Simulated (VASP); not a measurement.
Input of a VASP 6.6.1 run:

The input INCAR:

```
PREC = Accurate
ENCUT = 520
EDIFF = 1E-6
ISMEAR = 0
SIGMA = 0.03
LREAL = F
LASPH = T
NELM = 60
ALGO = Normal
ISIF = 2
LWAVE = F
LCHARG = T
LDIPOL = T
IDIPOL = 3
DIPOL = 0.5 0.5 0.500
GGA = PE
IVDW = 12
LVHAR = T
LVACPOTAV = T
KPAR = 4
```

File KPOINTS:

```
Automatic mesh
0
Gamma
  8 8 1
```

POSCAR

```
NaF                                     
1.0
    3.2706517100      0.0000000000      0.0000000000
    0.0000000000      3.2706517100      0.0000000000
    0.0000000000      0.0000000000     25.5635000000
  Na              F             
     6     6
Direct
     1.0000000000000000    0.0000000000000000    0.2730324246733328
     0.5000000000000000    0.5000000000000000    0.3638124530860158
     1.0000000000000000    1.0000000000000000    0.4546524431423639
     0.5000000000000000    0.5000000000000000    0.5453475568576358
     1.0000000000000000    1.0000000000000000    0.6361875469139844
     0.5000000000000000    0.5000000000000000    0.7269675753266672
     0.5000000000000000    0.5000000000000000    0.2719011455445949
     0.0000000000000000    0.0000000000000000    0.3638096610700742
     0.5000000000000000    0.5000000000000000    0.4546658569949172
     0.0000000000000000    0.0000000000000000    0.5453341430050829
     0.5000000000000000    0.5000000000000000    0.6361903389299257
     1.0000000000000000    1.0000000000000000    0.7280988544554047
```

Potentials or basis: VASP PAW PBE potentials, release 64 (Na_pv, F).

Command:

```bash
$ cat potpaw_PBE.64/Na_pv/POTCAR potpaw_PBE.64/F/POTCAR > POTCAR
$ mpirun -np 4 vasp_std > vasp.out
```

(1) Predict the dispersion energy per atom.

(2) Predict the ionisation potential of the upper face.

(3) Estimate the band gap on the k mesh.

Answers

(1) -0.145 eV.

(2) 6.84 eV.

(3) 5.76 eV, direct.

The VASP run behind this needed 2.1 min (wall time) on 4 MPI ranks of AMD EPYC 7R43 (Zen 3). The host was shared with other jobs, which can slow a run.
